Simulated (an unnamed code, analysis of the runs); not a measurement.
# Twisting the rings, from 4,4'-bipyridine, rings twisted by 0 degrees, between Au (111) faces with adatoms, part 2 of 3

Does the conductance go as the squared cosine of the twist?

unnamed code; DFT PBE, plane waves, PAW; transmission of a junction between electrodes.

So far, conductance of the junction (G₀): step 2 (transmission, twist 0 degree) 0.0162.

## (4) The open system, twist 20 degree

This step: DFT PBE, plane waves, PAW; transmission of a junction between electrodes (unnamed code).

One ring is turned to 20°, with its anchor, and the junction is built anew at the same bond lengths.

File input.yaml:

```yaml
crystal:
  lattice:
    - [8.8246926292, 0.0, 0.0]
    - [4.4123463146, 7.6424079975, 0.0]
    - [0.0, 0.0, 32.8176030934]
  atoms:
    - { symbol: Au, position: [0.722222222, 0.722222222, 0.0] }
    - { symbol: Au, position: [0.722222222, 0.055555556, 0.0] }
    - { symbol: Au, position: [0.722222222, 0.388888889, 0.0] }
    - { symbol: Au, position: [0.055555556, 0.722222222, 0.0] }
    - { symbol: Au, position: [0.055555556, 0.055555556, 0.0] }
    - { symbol: Au, position: [0.055555556, 0.388888889, 0.0] }
    - { symbol: Au, position: [0.388888889, 0.722222222, 0.0] }
    - { symbol: Au, position: [0.388888889, 0.055555556, 0.0] }
    - { symbol: Au, position: [0.388888889, 0.388888889, 0.0] }
    - { symbol: Au, position: [0.833333333, 0.833333333, 0.073185635] }
    - { symbol: Au, position: [0.833333333, 0.166666667, 0.073185635] }
    - { symbol: Au, position: [0.833333333, 0.5, 0.073185635] }
    - { symbol: Au, position: [0.166666667, 0.833333333, 0.073185635] }
    - { symbol: Au, position: [0.166666667, 0.166666667, 0.073185635] }
    - { symbol: Au, position: [0.166666667, 0.5, 0.073185635] }
    - { symbol: Au, position: [0.5, 0.833333333, 0.073185635] }
    - { symbol: Au, position: [0.5, 0.166666667, 0.073185635] }
    - { symbol: Au, position: [0.5, 0.5, 0.073185635] }
    - { symbol: Au, position: [0.944444444, 0.944444444, 0.14637127] }
    - { symbol: Au, position: [0.944444444, 0.277777778, 0.14637127] }
    - { symbol: Au, position: [0.944444444, 0.611111111, 0.14637127] }
    - { symbol: Au, position: [0.277777778, 0.944444444, 0.14637127] }
    - { symbol: Au, position: [0.277777778, 0.277777778, 0.14637127] }
    - { symbol: Au, position: [0.277777778, 0.611111111, 0.14637127] }
    - { symbol: Au, position: [0.611111111, 0.944444444, 0.14637127] }
    - { symbol: Au, position: [0.611111111, 0.277777778, 0.14637127] }
    - { symbol: Au, position: [0.611111111, 0.611111111, 0.14637127] }
    - { symbol: Au, position: [0.055555556, 0.055555556, 0.219556905] }
    - { symbol: Au, position: [0.055555556, 0.388888889, 0.219556905] }
    - { symbol: Au, position: [0.055555556, 0.722222222, 0.219556905] }
[... 7 lines left out ...]
    - { symbol: "N", position: [0.500000293, 0.499997921, 0.355110763] }
    - { symbol: C, position: [0.350070338, 0.5686276, 0.376711723] }
    - { symbol: C, position: [0.343455738, 0.571436483, 0.418929586] }
    - { symbol: C, position: [0.50000066, 0.499995825, 0.441003037] }
    - { symbol: C, position: [0.656545376, 0.42855593, 0.41892952] }
    - { symbol: C, position: [0.649930299, 0.431366975, 0.376711659] }
    - { symbol: C, position: [0.500000767, 0.499995906, 0.48581133] }
    - { symbol: C, position: [0.644499924, 0.480343048, 0.50788476] }
    - { symbol: C, position: [0.638289409, 0.481414967, 0.550102621] }
    - { symbol: "N", position: [0.500000441, 0.499997923, 0.571703602] }
    - { symbol: C, position: [0.361711794, 0.518579545, 0.55010273] }
    - { symbol: C, position: [0.355501555, 0.519649458, 0.50788487] }
    - { symbol: H, position: [0.231054333, 0.623538658, 0.358655349] }
    - { symbol: H, position: [0.21757853, 0.630255297, 0.434198281] }
    - { symbol: H, position: [0.782422714, 0.369736654, 0.434198119] }
    - { symbol: H, position: [0.768946188, 0.376457184, 0.358655207] }
    - { symbol: H, position: [0.760003823, 0.466121684, 0.492616095] }
    - { symbol: H, position: [0.74784864, 0.467160971, 0.568158984] }
    - { symbol: H, position: [0.252152369, 0.532834589, 0.568159232] }
    - { symbol: H, position: [0.239997759, 0.533870115, 0.492616298] }
[... 29 lines left out ...]
    - { symbol: Au, position: [0.611111111, 0.944444444, 0.926814365] }
    - { symbol: Au, position: [0.611111111, 0.277777778, 0.926814365] }
    - { symbol: Au, position: [0.944444444, 0.611111111, 0.926814365] }
    - { symbol: Au, position: [0.944444444, 0.944444444, 0.926814365] }
    - { symbol: Au, position: [0.944444444, 0.277777778, 0.926814365] }
    - { symbol: Au, position: [0.277777778, 0.611111111, 0.926814365] }
    - { symbol: Au, position: [0.277777778, 0.944444444, 0.926814365] }
    - { symbol: Au, position: [0.277777778, 0.277777778, 0.926814365] }
kpoints:
  mp_grid: { grid: [4, 4, 1] }
scf:
  occupations: { method: fermi_dirac, width: 0.1 }
hamiltonian:
  xc: pbe
output:
  transmission: { leads: [[85, 0]], e_range: [-0.7, 0.7], de: 0.035, kmesh: [4, 4] }
  dos: { projected: true, e_range: [-5, 4] }
  write_potential: true
  write_density: true
  volumetric_format: npy
```

Command:

```
$ dft run input.yaml --threads 16 --pin off --max-ram 61440MiB --backend cuda --events-out ev --progress --plain --runs-dir out
```

Numbers of over 12 decimals in the logs are rounded to 6 here.

Output:

```text
[...]
Crystal: 94 atoms, lattice volume = 2213.282 Å³
Basis set: ecut = 420 eV, 43267 PW (Γ)
Bands: 879, of which v1, the nominal top of the filled ones, is band 732 counted from 1 (731 counted from 0)
Symmetry: 1 space group operations
[...]
k-points: 10 of 16 (time reversal used)
[...]
transmission: 450 of 500 steps passed
[...]
SCF converged after 11 iterations
[...]
--- Transmission ---
  basis      : 595 plane waves across, 50 finite elements along
  points     : 10, standing for a mesh of 4 x 4
  on the GPU : 10 of these points
[...]
filled         : 1.2 meV over the level at which it is neutral
    channels       : 7.687500e0 a spin
[...]
junction   : crystal 0 to crystal 0, -0.50 to 29.91 Å
    transmission   : 1.116685e-2 a spin
[...]
resistance     : 6.0797e-1 Ω µm² beyond half of each lead's own
```

Elapsed: 2.9 min, on 1 × NVIDIA GB200 with 16 threads of Arm Neoverse V2, shared host; peak memory 18 GiB; 21 min of CPU time.

The transmission, one spin by energy, zero at the Fermi level:

```csv
energy (eV),"transmission, one spin"
-0.700,7.2e-4
-0.630,8.2e-4
-0.560,9.9e-4
-0.490,0.00129
-0.420,0.00138
-0.350,0.00155
-0.315,0.00174
-0.245,0.00231
-0.175,0.00323
-0.105,0.00485
-0.035,0.00813
0.000,0.0112
0.035,0.0162
0.105,0.0454
0.175,0.322
0.210,0.918
0.245,0.356
0.315,0.0510
0.350,0.0295
0.420,0.0140
0.490,0.00854
0.560,0.00597
0.630,0.00456
0.700,0.00371
```

The conductance is 0.0143 G₀; the transmission at the nearest energy alone would give 0.0112 G₀, so T(E) varies within the thermal window. The conductance is 0.88 times that of the last run that gave one. The lead's Hamiltonian steps by 22.6 meV, which the program lets pass, though it counts in the error estimate. The largest term of the program's error estimate is 213 %, from the steps of its leads' Hamiltonians or their offsets.

## (5) Landauer integrals

This step: Landauer integrals over the computed T(E), interpolated linearly between its energies (analysis of the runs above).

T(E) held rigid; rough near sharp steps of T(E). Conductance at 300 K against shift of the leads' level:

```csv
shift of the leads' level (eV),conductance at 300 K (G₀)
-0.350,0.00161
-0.300,0.00191
-0.250,0.00235
-0.200,0.00299
-0.150,0.00395
-0.100,0.00553
-0.050,0.00842
0.000,0.0147
0.050,0.032
0.100,0.0876
0.150,0.247
0.200,0.450
0.250,0.353
0.300,0.145
0.350,0.0522
```

The thermopower is -123 μV/K. The Lorenz ratio is 1.86, where the Wiedemann-Franz law gives 1. These values rest on a semilocal level alignment and on the mesh across the current. Moving the level by up to 0.1 eV either way gives -167 to -61 μV/K.

## (6) The open system, twist 40 degree

This step: DFT PBE, plane waves, PAW; transmission of a junction between electrodes (unnamed code).

One ring is turned to 40°, with its anchor, and the junction is built anew at the same bond lengths.

Edit input.yaml of step 4 so:

```diff
@@ -4,3 +4,3 @@
     - [4.4123463146, 7.6424079975, 0.0]
-    - [0.0, 0.0, 32.8176030934]
+    - [0.0, 0.0, 32.8176030935]
   atoms:
@@ -37,22 +37,22 @@
 [... 7 lines left out ...]
-    - { symbol: "N", position: [0.500000293, 0.499997921, 0.355110763] }
-    - { symbol: C, position: [0.350070338, 0.5686276, 0.376711723] }
-    - { symbol: C, position: [0.343455738, 0.571436483, 0.418929586] }
-    - { symbol: C, position: [0.50000066, 0.499995825, 0.441003037] }
-    - { symbol: C, position: [0.656545376, 0.42855593, 0.41892952] }
-    - { symbol: C, position: [0.649930299, 0.431366975, 0.376711659] }
-    - { symbol: C, position: [0.500000767, 0.499995906, 0.48581133] }
-    - { symbol: C, position: [0.644499924, 0.480343048, 0.50788476] }
-    - { symbol: C, position: [0.638289409, 0.481414967, 0.550102621] }
-    - { symbol: "N", position: [0.500000441, 0.499997923, 0.571703602] }
-    - { symbol: C, position: [0.361711794, 0.518579545, 0.55010273] }
-    - { symbol: C, position: [0.355501555, 0.519649458, 0.50788487] }
-    - { symbol: H, position: [0.231054333, 0.623538658, 0.358655349] }
-    - { symbol: H, position: [0.21757853, 0.630255297, 0.434198281] }
-    - { symbol: H, position: [0.782422714, 0.369736654, 0.434198119] }
-    - { symbol: H, position: [0.768946188, 0.376457184, 0.358655207] }
-    - { symbol: H, position: [0.760003823, 0.466121684, 0.492616095] }
-    - { symbol: H, position: [0.74784864, 0.467160971, 0.568158984] }
-    - { symbol: H, position: [0.252152369, 0.532834589, 0.568159232] }
-    - { symbol: H, position: [0.239997759, 0.533870115, 0.492616298] }
+    - { symbol: "N", position: [0.500000526, 0.499997907, 0.355110763] }
+    - { symbol: C, position: [0.350070646, 0.568627581, 0.376711752] }
+    - { symbol: C, position: [0.343456192, 0.571436455, 0.418929616] }
+    - { symbol: C, position: [0.50000119, 0.499995791, 0.441003037] }
+    - { symbol: C, position: [0.65654583, 0.428555901, 0.41892949] }
+    - { symbol: C, position: [0.649930607, 0.431366955, 0.376711631] }
+    - { symbol: C, position: [0.500001452, 0.499995863, 0.48581133] }
+    - { symbol: C, position: [0.615014282, 0.534714601, 0.507884723] }
+    - { symbol: C, position: [0.609981537, 0.533480759, 0.550102586] }
+    - { symbol: "N", position: [0.500000825, 0.499997908, 0.571703602] }
+    - { symbol: C, position: [0.390020671, 0.466513726, 0.550102765] }
+    - { symbol: C, position: [0.384988518, 0.465277831, 0.507884907] }
+    - { symbol: H, position: [0.231054579, 0.623538642, 0.358655401] }
+    - { symbol: H, position: [0.217579037, 0.630255265, 0.434198335] }
+    - { symbol: H, position: [0.782423221, 0.369736622, 0.434198065] }
+    - { symbol: H, position: [0.768946434, 0.376457169, 0.358655156] }
+    - { symbol: H, position: [0.7063608, 0.564158736, 0.492616029] }
+    - { symbol: H, position: [0.696928807, 0.560540006, 0.568158922] }
+    - { symbol: H, position: [0.303073015, 0.439455543, 0.568159294] }
+    - { symbol: H, position: [0.29364221, 0.435832976, 0.492616363] }
 [... 29 lines left out ...]
```

Output:

```text
[...]
Crystal: 94 atoms, lattice volume = 2213.282 Å³
Basis set: ecut = 420 eV, 43267 PW (Γ)
Bands: 879, of which v1, the nominal top of the filled ones, is band 732 counted from 1 (731 counted from 0)
Symmetry: 1 space group operations
[...]
k-points: 10 of 16 (time reversal used)
[...]
transmission: 450 of 500 steps passed
[...]
SCF converged after 11 iterations
[...]
--- Transmission ---
  basis      : 595 plane waves across, 50 finite elements along
  points     : 10, standing for a mesh of 4 x 4
  on the GPU : 10 of these points
[...]
filled         : 1.0 meV over the level at which it is neutral
    channels       : 7.687500e0 a spin
[...]
junction   : crystal 0 to crystal 0, -0.50 to 29.91 Å
    transmission   : 8.189488e-3 a spin
[...]
resistance     : 8.7123e-1 Ω µm² beyond half of each lead's own
```

Run time: 2.8 min. Hardware: 1 × NVIDIA GB200 with 16 threads; peak memory 18 GiB.

The conductance is 0.00998 G₀; the transmission at the nearest energy alone would give 0.00819 G₀, so T(E) varies within the thermal window. The conductance is 0.70 times that of the last run that gave one. The lead's Hamiltonian steps by 22.6 meV, which the program lets pass, though it counts in the error estimate. The largest term of the program's error estimate is 120 %, from the steps of its leads' Hamiltonians or their offsets.

## (7) Conductance and thermopower from T(E)

This step: Landauer integrals over the computed T(E), interpolated linearly between its energies (analysis of the runs above).

The thermopower is -108 μV/K. The Lorenz ratio is 1.79, where the Wiedemann-Franz law gives 1. These values rest on a semilocal level alignment and on the mesh across the current. Moving the level by up to 0.1 eV either way gives -176 to -57 μV/K.

## (8) Transmission, twist 60 degree

This step: DFT PBE, plane waves, PAW; transmission of a junction between electrodes (unnamed code).

One ring is turned to 60°, with its anchor, and the junction is built anew at the same bond lengths.

Edit input.yaml of step 6 so:

```diff
@@ -37,22 +37,22 @@
 [... 7 lines left out ...]
-    - { symbol: "N", position: [0.500000526, 0.499997907, 0.355110763] }
-    - { symbol: C, position: [0.350070646, 0.568627581, 0.376711752] }
-    - { symbol: C, position: [0.343456192, 0.571436455, 0.418929616] }
-    - { symbol: C, position: [0.50000119, 0.499995791, 0.441003037] }
-    - { symbol: C, position: [0.65654583, 0.428555901, 0.41892949] }
-    - { symbol: C, position: [0.649930607, 0.431366955, 0.376711631] }
-    - { symbol: C, position: [0.500001452, 0.499995863, 0.48581133] }
-    - { symbol: C, position: [0.615014282, 0.534714601, 0.507884723] }
-    - { symbol: C, position: [0.609981537, 0.533480759, 0.550102586] }
-    - { symbol: "N", position: [0.500000825, 0.499997908, 0.571703602] }
-    - { symbol: C, position: [0.390020671, 0.466513726, 0.550102765] }
-    - { symbol: C, position: [0.384988518, 0.465277831, 0.507884907] }
-    - { symbol: H, position: [0.231054579, 0.623538642, 0.358655401] }
-    - { symbol: H, position: [0.217579037, 0.630255265, 0.434198335] }
-    - { symbol: H, position: [0.782423221, 0.369736622, 0.434198065] }
-    - { symbol: H, position: [0.768946434, 0.376457169, 0.358655156] }
-    - { symbol: H, position: [0.7063608, 0.564158736, 0.492616029] }
-    - { symbol: H, position: [0.696928807, 0.560540006, 0.568158922] }
-    - { symbol: H, position: [0.303073015, 0.439455543, 0.568159294] }
-    - { symbol: H, position: [0.29364221, 0.435832976, 0.492616363] }
+    - { symbol: "N", position: [0.500000705, 0.499997982, 0.355110763] }
+    - { symbol: C, position: [0.350070882, 0.56862768, 0.376711775] }
+    - { symbol: C, position: [0.34345654, 0.571436602, 0.418929639] }
+    - { symbol: C, position: [0.500001597, 0.499995963, 0.441003037] }
+    - { symbol: C, position: [0.656546178, 0.428556048, 0.418929466] }
+    - { symbol: C, position: [0.649930843, 0.431367055, 0.376711608] }
+    - { symbol: C, position: [0.500001977, 0.499996085, 0.48581133] }
+    - { symbol: C, position: [0.571656233, 0.584898859, 0.507884696] }
+    - { symbol: C, position: [0.568408278, 0.581508141, 0.55010256] }
+    - { symbol: "N", position: [0.500001115, 0.499998041, 0.571703602] }
+    - { symbol: C, position: [0.431594686, 0.418486711, 0.550102791] }
+    - { symbol: C, position: [0.428347577, 0.415094009, 0.507884934] }
+    - { symbol: H, position: [0.231054767, 0.623538722, 0.358655441] }
+    - { symbol: H, position: [0.217579426, 0.630255429, 0.434198377] }
+    - { symbol: H, position: [0.782423609, 0.369736786, 0.434198023] }
+    - { symbol: H, position: [0.768946622, 0.376457249, 0.358655115] }
+    - { symbol: H, position: [0.627827633, 0.654457073, 0.49261598] }
+    - { symbol: H, position: [0.622256461, 0.646616914, 0.568158875] }
+    - { symbol: H, position: [0.377745969, 0.353378943, 0.568159341] }
+    - { symbol: H, position: [0.372176471, 0.345535103, 0.492616412] }
 [... 29 lines left out ...]
```

Output:

```text
[...]
Crystal: 94 atoms, lattice volume = 2213.282 Å³
Basis set: ecut = 420 eV, 43267 PW (Γ)
Bands: 879, of which v1, the nominal top of the filled ones, is band 732 counted from 1 (731 counted from 0)
Symmetry: 1 space group operations
[...]
k-points: 10 of 16 (time reversal used)
[...]
transmission: 450 of 500 steps passed
[...]
SCF converged after 14 iterations
[...]
--- Transmission ---
  basis      : 595 plane waves across, 50 finite elements along
  points     : 10, standing for a mesh of 4 x 4
  on the GPU : 10 of these points
[...]
filled         : 0.8 meV over the level at which it is neutral
    channels       : 7.687500e0 a spin
[...]
junction   : crystal 0 to crystal 0, -0.50 to 29.91 Å
    transmission   : 4.574551e-3 a spin
[...]
resistance     : 1.6532e0 Ω µm² beyond half of each lead's own
```

Elapsed: 3 min, on 1 × NVIDIA GB200 with 16 threads; peak memory 18 GiB; 22 min of CPU time.

Transmission, one spin against energy, zero at the Fermi level:

```csv
energy (eV),"transmission, one spin"
-0.700,2.5e-4
-0.665,2.7e-4
-0.630,2.9e-4
-0.595,3.1e-4
-0.560,3.4e-4
-0.525,3.7e-4
-0.490,4.1e-4
-0.420,5.0e-4
-0.385,5.7e-4
-0.350,6.4e-4
-0.315,7.3e-4
-0.280,8.5e-4
-0.245,0.001
-0.210,0.00119
-0.175,0.00142
-0.140,0.00173
-0.105,0.00213
-0.070,0.00269
-0.035,0.00346
0.000,0.00458
0.035,0.00626
0.070,0.00901
0.105,0.0136
0.140,0.0222
0.175,0.0424
0.210,0.102
0.245,0.355
0.280,0.874
0.315,0.286
0.350,0.0982
0.385,0.0500
0.420,0.0313
0.490,0.0169
0.525,0.0138
0.560,0.0118
0.595,0.0104
0.630,0.00950
0.665,0.00893
0.700,0.00860
```

The conductance is 0.00526 G₀. The conductance is 0.53 times that of the last run that gave one. The lead's Hamiltonian steps by 22.5 meV, which the program lets pass, though it counts in the error estimate. The largest term of the program's error estimate is 61 %, from the steps of its leads' Hamiltonians or their offsets.

## (9) Landauer integrals

This step: Landauer integrals over the computed T(E), interpolated linearly between its energies (analysis of the runs above).

T(E) held rigid; rough near sharp steps of T(E). Conductance at 300 K against shift of the leads' level:

```csv
shift of the leads' level (eV),conductance at 300 K (G₀)
-0.200,0.00130
-0.150,0.00173
-0.100,0.00237
-0.050,0.00344
0.000,0.00537
0.050,0.00949
0.100,0.0204
0.150,0.0559
0.200,0.169
0.250,0.379
0.300,0.401
0.350,0.194
```

The thermopower is -87.7 μV/K. The Lorenz ratio is 1.60, where the Wiedemann-Franz law gives 1. These values rest on a semilocal level alignment and on the mesh across the current. Moving the level by up to 0.1 eV either way gives -168 to -53 μV/K.

(Part 2 of 3 ends here.)

[Logs are printed without paths, hosts, clocks, repeated set-up lines and the standing remarks that a program may print on its own settings, such as how far it seeks lower states.]

[Hosts, paths, dates, database ids (printed as entryN), source tags and the programs' standing remarks are cut or masked in the printed files.]
